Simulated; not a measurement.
The cell of Ba2In2SbH3 is invented: random cell by space group and Wyckoff sites (P3m1, No. 156). Lengths were set from tabulated atomic sizes, so they are only a guess.

```yaml
crystal:
  lattice:
    - [6.06527, 0.00000, 0.00000]
    - [-3.03264, 5.25268, 0.00000]
    - [0.00000, 0.00000, 6.81561]
  atoms:
    - { symbol: Ba, position: [0.66667, 0.33333, 0.16333] }
    - { symbol: Ba, position: [0.33333, 0.66667, 0.02822] }
    - { symbol: In, position: [0.00000, 0.00000, 0.50735] }
    - { symbol: In, position: [0.66667, 0.33333, 0.50563] }
    - { symbol: Sb, position: [0.33333, 0.66667, 0.58298] }
    - { symbol: H, position: [0.54664, 0.45336, 0.67850] }
    - { symbol: H, position: [0.54664, 0.09328, 0.67850] }
    - { symbol: H, position: [0.90672, 0.45336, 0.67850] }
```

These are results of DFT PBE, scalar-relativistic, plane waves, PAW, not measurements. Cutoff 420 eV, Gaussian smearing, Γ-centred meshes. Cell and atoms relax first on a coarse mesh, the cell is then made exact in the group found at 0.06 to 0.08 Å, and last on a converged mesh; the steps can't lower the symmetry of their start. No spin polarisation.

A guess keeps its type if space group and coordination stay and the shape of the cell changes little (axis ratios within about 15 %, angles within 6°); the volume may change.

Question: Does it keep its structure type, or change into something else?

Answer: It doesn't keep its type. The symmetry stays P3m1 (No. 156). The volume per atom grows by 9.6 %, from 27.1 to 29.8 Å³. The shortest distance goes from 1.73 Å (In–H) to 1.90 Å (In–H). The ratio c/a of the conventional cell changes by a factor of 1.06. Counting neighbours within 15 % of an atom's shortest distance, the start has Ba 1/4, H 1, In 3/12, Sb 3 and the end Ba 3, H 1, In 3/12, Sb 11. In detail, at the end Ba on its first site has 3 H at 2.63 Å, 1 In at 3.54 Å, 3 Sb at 3.58 Å, 1 In at 3.76 Å and 3 In at 3.99 Å; around In on its first site lie 3 Sb at 3.80 Å, 6 Ba at 3.99–4.13 Å and 3 In at 4.03 Å; Sb has 3 H at 3.46 Å, 4 Ba at 3.49–3.58 Å, 3 In at 3.80 Å and 1 Ba at 3.81 Å; around H lie 1 In at 1.90 Å, 2 H at 2.40 Å, 1 Ba at 2.42 Å, 1 Ba at 2.63 Å and 1 Sb at 3.46 Å; 2 more sites not described.

```xyz
8
Lattice="6.1372 0.0000 0.0000 -3.0686 5.3150 0.0000 0.0000 0.0000 7.2963" Properties=species:S:1:pos:R:3 pbc="T T T"
Ba    3.0686    1.7717    1.2445
Ba    0.0000    3.5433    5.2083
In    0.0000    0.0000    3.0866
In    3.0686    1.7717    5.0050
Sb    0.0000    3.5433    1.7222
H     1.8681    2.4648    6.3078
H     3.0686    0.3855    6.3078
H     4.2691    2.4648    6.3078
```

The last run used a 6×6×6 mesh for its 8-atom cell and Gaussian smearing of 0.01 eV. Spin–orbit coupling, which can matter for Sb, is left out. Symmetry constrained the relaxation, so the result can be a saddle point. Another cell of the same search, in R-3m, lies 126 meV/atom lower, so this cell isn't the stable form at this level.

In counts of neighbours, a slash parts the counts of unlike sites.

Run times: 4 of the runs behind this (PBE cell relaxation; inputs of 8 atoms) took 56 s to 9.2 min of wall time each, on one thread of Arm Neoverse V1. Launch command: `dft run input.yaml --threads 1 --pin off --max-ram 2560MiB --backend cpu --events-out ev --progress --plain --runs-dir out`. The hosts were shared with other jobs. The program was a development build.
